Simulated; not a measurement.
## How far is this In2Ga3As5 from the hull?

These are results of an electronic-structure code, DFT PBE, scalar-relativistic, plane waves, PAW, not measurements. Settings: cutoff 420 eV, Γ-centred meshes spaced at most about 0.3 Å⁻¹, and about 0.25 Å⁻¹ or finer for metals (2π included), Gaussian smearing. No spin polarisation.

The zero of energy is the elements' standard structures at the same level; no fitted shifts are applied.

All energies are static (0 K, no zero-point motion). For metals, differences of a few meV/atom aren't resolved. The reference form of As is held partly by dispersion forces, which this level lacks.

The competitors are the elements and 9 reference phases of this chemical system (from databases or known types, among them Ga3As, GaAs, In2GaAs3, In3As, In3Ga, InAs, InGa, InGa3), relaxed at the same level; other known phases may be missing.

The candidate was reached from: In and Ga ordered on zinc blende sites.

```
In Ga As
1.0
     2.09398    1.20896   17.15671
    -2.09398    1.20896   17.15671
     0.00000   -2.41792   17.15671
In Ga As
2 3 5
Direct
  0.59901 0.59901 0.59901
  0.40048 0.40048 0.40048
  0.99997 0.99997 0.99997
  0.19845 0.19845 0.19845
  0.80144 0.80144 0.80144
  0.95176 0.95176 0.95176
  0.54708 0.54708 0.54708
  0.15001 0.15001 0.15001
  0.75324 0.75324 0.75324
  0.34854 0.34854 0.34854
```

**Question.** Where does it stand against these competitors?

**Answer.** Not stable. Its formation energy is -0.281 eV/atom. The lowest competing mixture at this composition is this:

```csv
phase,space group,source,share of atoms,ΔE_f (eV/atom)
GaAs,F-43m (No. 216),COD,0.6000,-0.352
InAs,F-43m (No. 216),COD,0.4000,-0.244
```

The mixture lies at -0.309 eV/atom, and the candidate lies 28 meV/atom above it. The candidate matches no cell in the subsets of the Crystallography Open Database and the Materials Project at hand. That margin is within the range where metastable phases are often made. Whether it is a true minimum wasn't tested by phonons.
